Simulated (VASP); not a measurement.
Wanted: the native input for a VASP 6.6.1 run.

```
Task                   : single point
Functional             : PBE
Dispersion             : D3(BJ)
Potentials or basis    : VASP PAW PBE potentials, release 64 (Mg, O)
Cutoff                 : 520 eV
k mesh                 : 9 × 9 × 1
Occupations            : gaussian, width 0.02 eV
Spin                   : no spin polarisation
Dipole correction      : yes
Further INCAR settings : ALGO = Fast; EDIFF = 1e-07; NBANDS = 11
```

The structure of MgO lies in POSCAR:

```
MgO
1.0
    3.2945171183      0.0000000000      0.0000000000
   -1.6472585592      2.8531355176      0.0000000000
    0.0000000000      0.0000000000     28.0000000000
Mg O
1 1
Direct
    0.3333333333      0.6666666667      0.5000000000
    0.6666666667      0.3333333333      0.5000000000
```

The cell was built by a generator and needn't be a form met in nature.

The input as run:

INCAR

```
PREC = Accurate
ENCUT = 520
EDIFF = 1E-7
ISMEAR = 0
SIGMA = 0.02
LREAL = F
LASPH = T
NELM = 100
ALGO = Fast
ISIF = 2
LWAVE = F
LCHARG = F
LDIPOL = T
IDIPOL = 3
DIPOL = 0.5 0.5 0.500
GGA = PE
IVDW = 12
NBANDS = 11
```

KPOINTS

```
Automatic mesh
0
Gamma
  9 9 1
```

Potentials or basis: VASP PAW PBE potentials, release 64 (Mg, O).

Launch:

```console
$ cat potpaw_PBE.64/Mg/POTCAR potpaw_PBE.64/O/POTCAR > POTCAR
$ mpirun -np 1 vasp_std > vasp.out
```

Results of the run:

```
Band gap on the k mesh     : 3.38 eV, indirect (least direct gap 3.71 eV)
Dispersion energy per atom : -0.080 eV
```

It took 96 s on 1 thread of AMD EPYC 7R13 Processor (Zen 3) (shared host), peak memory 0.39 GiB.
